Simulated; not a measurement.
# Transmission past a defect: W wire along [111], 4 atoms a period, Pt in place of one W, part 2 of 4

Aim: how much does this defect scatter, and at which energies?

DFT PBE, plane waves, PAW; relaxation of a wire's period (the session's first sound run).

So far. Step 2 (The relaxed wire): The cell's length comes to 2.682 Å with spin left out.

## 3. Bands of the perfect wire

This step: DFT PBE, plane waves, PAW; channels and complex bands of a perfect wire.

At the relaxed period the Bloch states of the perfect wire are found at each energy: those that move forward count the open channels, and those that decay describe how a disturbance dies away inside the wire itself. An energy step of 0.035 eV is under the 0.039 eV that the program asks for its thermal average at 300 K.

The input, input.yaml:

```yaml
crystal:
  lattice:
    - [9.042, 0.0, 0.0]
    - [0.0, 10.682, 0.0]
    - [0.0, 0.0, 2.68199746]
  atoms:
    - { symbol: W, position: [0.365566213, 0.492111893, 0.040758567] }
    - { symbol: W, position: [0.484779921, 0.687832456, 0.333408889] }
    - { symbol: W, position: [0.515167933, 0.312208851, 0.333257778] }
    - { symbol: W, position: [0.634381641, 0.507929414, 0.6259081] }
kpoints:
  mp_grid: { grid: [1, 1, 30] }
scf:
  occupations: { method: fermi_dirac, width: 0.05 }
hamiltonian:
  xc: pbe
output:
  transmission:
    e_range: [-1.26, 1.26]
    de: 0.035
    kmesh: [1, 1]
    reduced_basis: true
    leads: [[0, 0]]
basis:
  ecutwfc: "350 eV"
```

Started as:

```
$ dft run input.yaml --threads 4 --pin off --max-ram 16384MiB --backend cpu --events-out ev --progress --plain --runs-dir out
```

Numbers of over 12 decimals in the logs are rounded to 6 here.

Output:

```text
Warning: basis.ecutwfc = 350 eV is below the records' recommended 420 eV, and the density's cutoff is lower with it unless basis.ecutrho_ratio is high enough to keep the records' density cutoff: compare with a run at a higher cutoff
[...]
Crystal: 4 atoms, lattice volume = 259.045 Å³
Basis set: ecut = 350 eV, 3835 PW (Γ)
Bands: 34, of which v1, the nominal top of the filled ones, is band 28 counted from 1 (27 counted from 0)
Symmetry: 2 space group operations
[...]
k-points: 16 of 30
[...]
SCF iter   1: F=—  HF=-41529.343982 eV  |F-HF|=—  |Δ(HF+E_count)|=         —  Δρ=6.42e-3  dr2=1.10e-1  ethr=1.77e-3  ⟨swp⟩=7.6  Hψ=2526  notcnv=0
[...]
SCF iter   9: F=-41529.341539 eV  HF=-41529.341539 eV  |F-HF|=1.94e-8  |Δ(HF+E_count)|=   2.20e-8  Δρ=2.03e-6  dr2=3.23e-8  ethr=1.79e-10  ⟨swp⟩=5.2  Hψ=1479  notcnv=0
SCF 1 converged in 9 iterations: F = -41529.341539 eV  dr2 = 3.23e-8
[...]
transmission: 4 of 24 steps passed
transmission: 8 of 24 steps passed
[...]
transmission: 24 of 24 steps passed
SCF converged after 9 iterations
Free energy (F): -41529.341539 eV
[...]
Internal energy: -41529.303617 eV  (E = F + TS)
E sigma→0 (E₀):  -41529.322578 eV
Entropy (-TS):   -0.037922 eV (-9.481 meV/atom)
Fermi energy:    2.420862 eV
[...]
--- Band table (eV; the first three rows and the last of 16) ---
  k-point 0: bands = [... 24 lower, 0.8787, 1.1908, 1.8920, 2.2435, 2.5986, 3.3299, 3.4578, 3.5455, ... 2 higher]
  k-point 1: bands = [... 24 lower, 0.8636, 1.2008, 1.8384, 2.2707, 2.5374, 3.3032, 3.4316, 3.5258, ... 2 higher]
  k-point 2: bands = [... 24 lower, 0.8828, 1.2244, 1.7096, 2.3262, 2.3735, 3.2174, 3.3676, 3.4573, ... 2 higher]
  k-point 15: bands = [... 24 lower, 2.0257, 2.1197, 2.2112, 3.4214, 3.4432, 3.8295, 4.1277, 4.8335, ... 2 higher]
--- Transmission ---
  basis      : 711 plane waves across, 4 finite elements along
  points     : 1, standing for a mesh of 1 x 1
  filling    : by the input's occupations and mesh, since the crystals that have channels conduct as metals do. If one of these is a semiconductor, that mesh has misplaced its level
  energies   : 73 from -1.260000 to 1.260000 eV about the Fermi level, 0.035000 eV apart; the leads are filled to 0.000000 eV, and channels, transmission and decay are at 0.000000 eV
  crystal 0  : W4, at the sites [0, 0], period 2.6820 Å: whole cells are its period
    offset         : up to 0.0000 Å between an atom of the period and one for which it stands
    filled         : 4.4 meV under the level at which it is neutral
    channels       : 5.000000e0 a spin
    conductance    : 3.9602e14 S/m² at 300 K; may be off by some 0.0 % by where its bands' edges are placed, 0.0 % from the distance to neutral
```

It took 2.1 min on 4 threads of Arm Neoverse V1, shared host; peak memory 1.4 GiB; 7.5 min of CPU time.

In the SCF lines HF is the Harris–Foulkes energy and dr2 the Hartree energy of the density residual, in eV; the loop may stop once dr2 is under the threshold and the program's other checks hold. Hψ counts applications of the Hamiltonian.

Numbers from this step:

```
energy at zero smearing                                  : -41529.3226 eV
channels at the energy nearest the Fermi level, one spin : 5
conductance of the lead as this run defines it           : 4.937 G₀
band gap                                                 : 0 eV
```

Open channels of the lead, one spin against energy, zero at the Fermi level:

energy (eV), open channels of the lead, one spin and a bar from the least value:
```
   -1.190       6.00 ####################
   -1.085       4.00 ##########
   -1.015       2.00 
   -0.910       6.00 ####################
   -0.805       6.00 ####################
   -0.700       6.00 ####################
   -0.595       6.00 ####################
   -0.490       5.00 ###############
   -0.385       4.00 ##########
   -0.315       4.00 ##########
   -0.210       5.00 ###############
   -0.105       5.00 ###############
    0.000       5.00 ###############
    0.105       5.00 ###############
    0.210       4.00 ##########
    0.315       4.00 ##########
    0.385       4.00 ##########
    0.490       6.00 ####################
    0.595       6.00 ####################
    0.700       6.00 ####################
    0.805       8.00 ##############################
    0.910       7.00 #########################
    1.015       6.00 ####################
    1.085       4.00 ##########
    1.190       3.00 #####
```

The slowest values at each energy, most degenerate partners merged, listed up to 1.5 1/Å. The Im kz of the slowest decaying states by energy, zero at the Fermi level:

| energy (eV) | decay 1 (Å⁻¹) | decay 2 (Å⁻¹) | decay 3 (Å⁻¹) | decay 4 (Å⁻¹) |
| --- | --- | --- | --- | --- |
| -1.26 | 0.0425 | 0.0564 | 0.0849 | 0.121 |
| -1.16 | 0.0766 | 0.0776 | 0.0818 | 0.370 |
| -1.05 | 0.0625 | 0.108 | 0.157 | 0.361 |
| -0.94 | 0.113 | 0.181 | 0.347 | 0.370 |
| -0.84 | 0.112 | 0.186 | 0.330 | 0.360 |
| -0.77 | 0.124 | 0.184 | 0.316 | 0.353 |
| -0.67 | 0.144 | 0.177 | 0.288 | 0.341 |
| -0.56 | 0.154 | 0.182 | 0.250 | 0.327 |
| -0.46 | 0.0824 | 0.159 | 0.192 | 0.204 |
| -0.35 | 0.0439 | 0.0900 | 0.110 | 0.159 |
| -0.24 | 0.0961 | 0.102 | 0.154 | 0.272 |
| -0.14 | 0.145 | 0.147 | 0.167 | 0.245 |
| -0.04 | 0.130 | 0.209 | 0.212 | 0.220 |
| 0.00 | 0.125 | 0.199 | 0.202 | 0.234 |
| 0.04 | 0.127 | 0.184 | 0.199 | 0.250 |
| 0.14 | 0.124 | 0.159 | 0.203 | 0.286 |
| 0.24 | 0.0660 | 0.0799 | 0.166 | 0.208 |
| 0.35 | 0.0456 | 0.125 | 0.158 | 0.213 |
| 0.46 | 0.143 | 0.156 | 0.217 | 0.320 |
| 0.56 | 0.120 | 0.179 | 0.218 | 0.312 |
| 0.67 | 0.0774 | 0.199 | 0.218 | 0.301 |
| 0.77 | 0.214 | 0.216 | 0.286 | 0.356 |
| 0.84 | 0.210 | 0.227 | 0.272 | 0.354 |
| 0.94 | 0.0972 | 0.200 | 0.241 | 0.242 |
| 1.05 | 0.0531 | 0.0746 | 0.0859 | 0.178 |
| 1.16 | 0.0988 | 0.113 | 0.147 | 0.150 |
| 1.26 | 0.154 | 0.173 | 0.220 | 0.223 |

By hand: the program gives 3.9602 × 10^14 S/m² over the cell's cross-section of 96.59 Å² = 9.659 × 10^-19 m², so one cell conducts 3.825 × 10^-4 S. Divided by G0 = 2e²/h = 7.748 × 10^-5 S this is 4.94 G0, a resistance of 2.61 kΩ.

At the computed energy nearest the Fermi level there are 5 channels a spin, and the thermal average gives 4.94 G₀.

[end of part 2 of 4]

[Logs are printed without paths, hosts, clocks, repeated set-up lines and the standing remarks that a program may print on its own settings, such as how far it seeks lower states.]

[Hosts, paths, dates, database ids (printed as entryN), source tags and the programs' standing remarks are cut or masked in the printed files.]
